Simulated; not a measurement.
NaSr₇S₈, a cell with a point defect

```yaml
crystal:
  lattice:
    - [0.00000, 6.06287, 6.06287]
    - [6.06287, 0.00000, 6.06287]
    - [6.06287, 6.06287, 0.00000]
  atoms:
    - { symbol: Na, position: [0.00000, 0.00000, 0.00000] }
    - { symbol: Sr, position: [0.00000, 0.00000, 0.50000] }
    - { symbol: Sr, position: [0.00000, 0.50000, 0.00000] }
    - { symbol: Sr, position: [0.00000, 0.50000, 0.50000] }
    - { symbol: Sr, position: [0.50000, 0.00000, 0.00000] }
    - { symbol: Sr, position: [0.50000, 0.00000, 0.50000] }
    - { symbol: Sr, position: [0.50000, 0.50000, 0.00000] }
    - { symbol: Sr, position: [0.50000, 0.50000, 0.50000] }
    - { symbol: S, position: [0.25000, 0.25000, 0.25000] }
    - { symbol: S, position: [0.25458, 0.25458, 0.74542] }
    - { symbol: S, position: [0.25458, 0.74542, 0.25458] }
    - { symbol: S, position: [0.25458, 0.74542, 0.74542] }
    - { symbol: S, position: [0.74542, 0.25458, 0.25458] }
    - { symbol: S, position: [0.74542, 0.25458, 0.74542] }
    - { symbol: S, position: [0.74542, 0.74542, 0.25458] }
    - { symbol: S, position: [0.75000, 0.75000, 0.75000] }
```

Method: PBE, collinear spin; PAW, plane waves to 420 eV, 4×4×4 Γ-centred mesh, fermi-dirac occupations (width 0.1 eV), atoms fixed.

The state carries no moments; the state need not be the lowest.

(1) Give the Bader charges.

(2) What do density and ELF say about some of the short contacts?

(3) Is there a gap?

(4) Is the cell too large or too small?

Origin: a cell with a point defect, so it need not be a known compound.

## Answers

(1) Bader charges in e: Na +0.85, Sr +1.48, S -1.45 to -1.39. In the mean Sr gives up most and S takes most.

(2) Sr–S at 2.98 Å: least valence density 0.17 e/Å³ and ELF 0.12 there. Na–S at 3.09 Å: least valence density 0.06 e/Å³ and ELF 0.02 there. Both are smooth PAW fields, read partly inside the augmentation spheres.

(3) It is a metal, with about 7.6 states/eV a cell as the mean within 0.25 eV of the Fermi level, mostly S p (97 %).

(4) The pressure is -0.4 GPa (compression positive), so with the atoms held at these fractions the cell is close to zero pressure.

Time and hardware: the run behind this (16 atoms in its input) took 1.9 min on 2 threads (processor not recorded). The command was `dft run input.yaml --threads 2 --pin off --max-ram 5120MiB --backend cpu --events-out ev --progress --plain --runs-dir out`. The program was a development build.
